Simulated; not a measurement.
## AlHO2 — ²⁷Al NMR of the central transition

Cell: an entry of the Crystallography Open Database (COD), ions relaxed with PBE at fixed cell.

```cif
data_AlHO2
_symmetry_space_group_name_H-M 'Pnma'
_symmetry_Int_Tables_number 62
_cell_length_a 9.3900
_cell_length_b 2.8330
_cell_length_c 4.3740
_cell_angle_alpha 90.000
_cell_angle_beta 90.000
_cell_angle_gamma 90.000
loop_
_atom_site_label
_atom_site_type_symbol
_atom_site_symmetry_multiplicity
_atom_site_Wyckoff_symbol
_atom_site_fract_x
_atom_site_fract_y
_atom_site_fract_z
Al Al 4 c 0.8575 0.2500 0.0500
H H 4 c 0.0934 0.2500 0.4157
O9 O 4 c 0.1962 0.2500 0.7000
O13 O 4 c 0.0552 0.2500 0.1979
```

One atom of each set is listed.

Level of theory: DFT, r2SCAN, plane waves and PAW, scalar-relativistic, 500 eV cutoff, Γ-centred 3×8×6 k-points, Fermi–Dirac smearing 0.02 eV.

²⁷Al has I = 5/2 and Q = 146.6 mb (Pyykkö 2018); at 16.4 T its Larmor frequency is ν₀ = 182.1 MHz. Only the quadrupole interaction is simulated: positions count from each site's isotropic chemical shift, and J coupling is left out, as are shift anisotropy and dipolar coupling, which fast spinning averages.

Q: Simulate the second-order pattern (fast magic-angle spinning, Gaussian broadening 0.02 kHz) of site Al (6 O at 1.86–1.97 Å).

A: The calculation gives C_Q = 2.42 MHz and η = 0.69, so ν_Q = 0.363 MHz and the centre of gravity lies at -1.23 ppm (-0.223 kHz).

```tsv
offset (kHz)	height
-0.5500	0
-0.5352	0
-0.5204	4
-0.5056	8
-0.4909	8
-0.4761	9
-0.4613	11
-0.4465	18
-0.4317	22
-0.4169	23
-0.4021	24
-0.3874	26
-0.3726	27
-0.3578	28
-0.3430	30
-0.3282	33
-0.3134	36
-0.2986	46
-0.2839	84
-0.2691	100
-0.2543	82
-0.2395	75
-0.2247	75
-0.2099	83
-0.1951	90
-0.1804	75
-0.1656	62
-0.1508	55
-0.1360	50
-0.1212	47
-0.1064	44
-0.0916	41
-0.0769	39
-0.0621	37
-0.0473	35
-0.0325	34
-0.0177	29
-0.0029	11
0.0119	1
0.0266	0
```

The largest force is 0.4 eV/Å, so the atoms aren't at the calculated equilibrium and relaxing them would move these values. With these PAW files V_zz is typically within 2 to 3 % of all-electron values, but misses above 10 % occur on Al.

Run time: the run behind this (16 atoms in its input) took 34 s of wall time on one thread of Arm Neoverse V2. Command: `dft run input.yaml --threads 1 --pin off --max-ram 2560MiB --backend cpu --events-out ev --progress --plain --runs-dir out`. The host was shared with other jobs. The program was a development build.
